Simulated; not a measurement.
**Computed Hubbard U of GdB2 under several protocols (linear response)**

Space group P6/mmm (No. 191). a = 3.306 Å, b = 3.306 Å, c = 3.957 Å, α = 90.00°, β = 90.00°, γ = 120.00°
| atom | site | symmetry | x | y | z |
| --- | --- | --- | --- | --- | --- |
| Gd | 1a | 6/mmm | 0.0000 | 0.0000 | 0.0000 |
| B | 2d | -6m2 | 0.3333 | 0.6667 | 0.5000 |

Plane waves and PAW, scalar-relativistic (no spin–orbit coupling), 8×8×6 k-mesh, space group P6/mmm; spin: collinear, parallel start. U acts on the Gd 4f shell and is computed by perturbation theory on the q mesh given, once.

Task: What U results, and how much does the protocol matter?

Result: 
```tsv
functional	mode	start	q mesh	projectors	cutoff (eV)	U (eV)	occupation in the last response cycle	gap with U	largest moment with U (μB)
PBE	one shot	U = 0	2×2×2	all electron orthogonalised atomic	420	Gd 4f: 5.60	7.06	zero (metallic on this mesh)	7.05
PBE	one shot	U = 0	2×2×2	all electron atomic	420	Gd 4f: 4.18	7.11	zero (metallic on this mesh)	7.04
```

U is the difference of the inverse responses of the shell's occupation to a shift of its level, χ0⁻¹ − χ⁻¹. For the run that gives 4.18 eV: 1/(-0.08459) − 1/(-0.06248) = -11.82 + 16.01 = 4.19 eV (rounding, and the run's inverting the responses of all sites together, shift the last digit). χ0 is the response at fixed potentials; the self-consistent χ is smaller in size, because the electrons' repulsion opposes the change. With all else alike, changing the projectors from all electron orthogonalised atomic to all electron atomic moves U by -1.42 eV. The values for Gd 4f spread over 1.4 eV, so a U holds for its own projectors and protocol alone. Of 5 runs of this kind 3 are left out: 1 repeats the settings of a row above, 2 are in doubt (a U out of range, a response too weak to invert, a state that may not be the lowest or a known fault).

Caveats: filled bands differ between k-points; near a full or half-full shell U depends strongly on the state from which it is measured; only parallel moments were run, and the real order may differ; the cell was built on a prototype listed for this compound, which may not be its ambient form; the q mesh wasn't varied.

Run times: two timed runs behind this (inputs of 3 atoms) took 33 s of wall time each, on 4 threads of Arm Neoverse N1. Launch command: `dft run input.yaml --threads 4 --pin off --max-ram 6144MiB --backend cpu --events-out ev --progress --plain --runs-dir out`. The hosts were shared, so the times are rough. The program was a development build.
